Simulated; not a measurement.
## Ca3Yb: a bulk modulus from differences

It was reached by relaxing an invented guess, and it needn't be the stable form of this composition.

Theory: DFT PBE, scalar-relativistic, plane waves, PAW. Cutoff 420 eV, Γ-centred 12×12×4 mesh (4-atom cell), Gaussian smearing of 0.10 eV, no spin polarisation.

```cif
data_structure
_symmetry_space_group_name_H-M 'P 1'
_symmetry_Int_Tables_number 1
_cell_length_a 3.8520
_cell_length_b 3.8520
_cell_length_c 12.7350
_cell_angle_alpha 90.000
_cell_angle_beta 90.000
_cell_angle_gamma 120.000
_cell_volume 163.65
loop_
_atom_site_label
_atom_site_type_symbol
_atom_site_fract_x
_atom_site_fract_y
_atom_site_fract_z
_atom_site_occupancy
Ca1 Ca 0.00000 0.00000 0.00000 1
Ca2 Ca 0.66667 0.33333 0.74686 1
Ca3 Ca 0.66667 0.33333 0.25314 1
Yb1 Yb 0.00000 0.00000 0.50000 1
```

The cell was set to several volumes, with shape and atoms relaxed at each where symmetry leaves them free. Pressure is positive in compression, and energies count from the lowest row. No row has a gap on its mesh.

| row | V (Å³/atom) | P (GPa) | ΔE (meV/atom) |
| --- | --- | --- | --- |
| 1 | 36.002 | 2.73 | 39.0 |
| 2 | 37.230 | 1.92 | 21.1 |
| 3 | 38.457 | ? | ? |
| 4 | 39.684 | 0.57 | 2.2 |
| 5 | 40.912 | 0.01 | 0.0 |
| 6 | 42.139 | -0.48 | 1.9 |
| 7 | 43.366 | -0.91 | 7.3 |
| 8 | 45.003 | -1.41 | 19.3 |

Task: Find B = −V·ΔP/ΔV from rows 4 and 6 and from rows 1 and 2, and from the two its slope B′ and its value B0 at zero pressure.

Result: Rows 4 and 6 give −(39.684 + 42.139)/2 × (-0.48 − (0.57))/(42.139 − 39.684) = 17.5 GPa at a mean pressure of 0.04 GPa. Rows 1 and 2 give −(36.002 + 37.230)/2 × (1.92 − (2.73))/(37.230 − 36.002) = 24.2 GPa at a mean pressure of 2.33 GPa. So B′ = (24.2 − 17.5)/(2.33 − (0.04)) = 2.93 and B0 = 17.5 − 2.93 × (0.04) = 17.4 GPa. A third-order Birch–Murnaghan fit to all the energies gives B0 = 17.5 GPa and B′ = 3.2.

Task: Estimate the pressure and energy of row 3.

Result: From row 5, V0 = 40.912 × (1 + (0.01)/17.4) = 40.936 Å³/atom. Murnaghan's form P = (B0/B′)·[(V0/V)^B′ − 1] gives (17.4/2.93) × [(40.936/38.457)^2.93 − 1] = 1.19 GPa; the computed pressure is 1.20 GPa, so the estimate is off by -0.01 GPa. The work of compression from row 4, with the mean of the two pressures, gives ΔE = 2.2 + (1.19 + 0.57)/2 × (39.684 − 38.457)/160.2 × 1000 = 8.9 meV/atom (1 eV/Å³ = 160.2 GPa); the computed value is 9.0 meV/atom.

The 4f shell of Yb is treated without a Hubbard U. Trial moments died out on the coarse mesh, so the last step has no spin; another magnetic start might hold. All volumes keep the k mesh of the relaxed cell. A later test with randomly moved atoms came back to the same energy, though modes that don't fit the test's cell weren't probed.

Wall times with 4 atoms in the input, where recorded: PBE single point, 51 s; PBE fixed-volume relaxation (7 runs), 51 to 79 s each; PBE cell relaxation (2 runs), 54 s to 1.8 min each. They ran on one thread of Arm Neoverse V2. Launch command: `dft run input.yaml --threads 1 --pin off --max-ram 2560MiB --backend cpu --events-out ev --progress --plain --runs-dir out`. The times give a sense of scale, and aren't a controlled comparison. The hosts were shared, and the program was a development build.
